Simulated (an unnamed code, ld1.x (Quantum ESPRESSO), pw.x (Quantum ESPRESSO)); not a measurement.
From atom to crystal: TM potential for rhenium (Re)

rhenium, norm-conserving Troullier–Martins (Kleinman–Bylander form), made with ld1.x (Quantum ESPRESSO) 7.5 (PBEsol, scalar-relativistic). Core [Xe] 4f14, reference 5d5 6s2 6p0. Waves: 6s (bound): rc 2.00 bohr; 6p (bound, empty): rc 3.20 bohr; 5d (bound): rc 1.55 bohr. Local part: all-electron potential smoothed inside 3.10 bohr (lloc = -1). Core correction: none.

Crystal test: sc Re in pw.x 7.5, no spin, 13³ k-points, Fermi–Dirac smearing 0.01 Ry, cutoffs 75/300 Ry. The reference is all-electron LAPW (unnamed code) with the same functional, mesh and smearing; V0 and B0 come from Birch–Murnaghan fits to the pressures at five volumes. Errors are pseudo minus all-electron; Δ is the rms difference of the E(V) curves that follow from these fits, minima aligned, over ±6 % about the mean V0. Mesh and smearing are coarse, so the numbers serve the comparison and aren't converged zero-temperature values; the lattice is a test structure that the element need not adopt.

All-electron: a0 = 2.555 Å (V0 = 16.67 Å³/atom), B0 = 279.0 GPa.

How far does the potential miss the all-electron equation of state?

mean pressure error (GPa): +7.77; a0 (Å): 2.578; a0 error (%): +0.90; B0 error (%): -3.8; Δ (meV/atom): 27.2. The largest radius (3.20 bohr) exceeds half the bond length (2.41 bohr), so the spheres overlap, which is one possible source of error among others. This is a poor potential for the solid.

```
V (Å³/atom)  P all-electron (GPa)  P pseudo (GPa)
     15.791                 16.99           25.88
     16.206                  8.37           16.66
     16.622                  0.82            8.55
     17.038                 -5.80            1.41
     17.453                -11.60           -4.87
```

At the middle volume, how do free energy and pressure move when the wave cutoff is lowered (ecutrho kept at four times it)?

| cutoff (Ry) | shift of F (meV/atom) | shift of P (GPa) |
| --- | --- | --- |
| 34 | +56.9 | -2.10 |
| 45 | +34.0 | -0.15 |
| 60 | +7.2 | -0.45 |

The run at the middle volume (84 k-points, 7 iterations) took about 11 s on one core of a shared host (Neoverse-V1, 32 threads, 247 GiB, load 31).
